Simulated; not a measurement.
The calculation used an electronic-structure code, DFT PBE, scalar-relativistic, plane waves, PAW. All cells share a 420 eV cutoff and Γ-centred k meshes spaced at most about 0.3 Å⁻¹ (about 0.25 or finer for metals, 2π included). No spin polarisation.

The zero of energy is the elements' standard structures at the same level; no fitted shifts are applied.

All energies are static (0 K, no zero-point motion).

Other known phases may be missing.

Formation energies in the Be–Si system:

```csv
phase,lowest cell reached from,ΔE_f (eV/atom)
Be,the element,0.000
Si,the element,-0.001
Be3Si,Cu3Au (L1_2) type (Pm-3m),0.265
Be2Si,"a relaxed cell, shaken at random and relaxed again",0.233
BeSi,random cell,0.585
Be2Si3,Th3Ga2 type (P4/mbm),0.439
BeSi2,random cell with space group I222,0.400
BeSi4,close-packed layers stacked ABCAC,0.488
```

The lowest database cell of Si (-0.001) lies slightly below the reference, hence the non-zero entry.

Problem. Which phases lie on the convex hull?

Solution. Only the elements.

Problem. Into what does Be2Si3 decompose, and with what gain?

Solution. Into 40.0 % Be + 60.0 % Si by atoms, gaining 0.44 eV/atom.

Problem. Into what does BeSi2 decompose, and with what gain?

Solution. Into 33.3 % Be + 66.7 % Si by atoms, gaining 0.40 eV/atom.

Some structure types and database cells were kept out of the candidates from the start, so a known form may be missing.
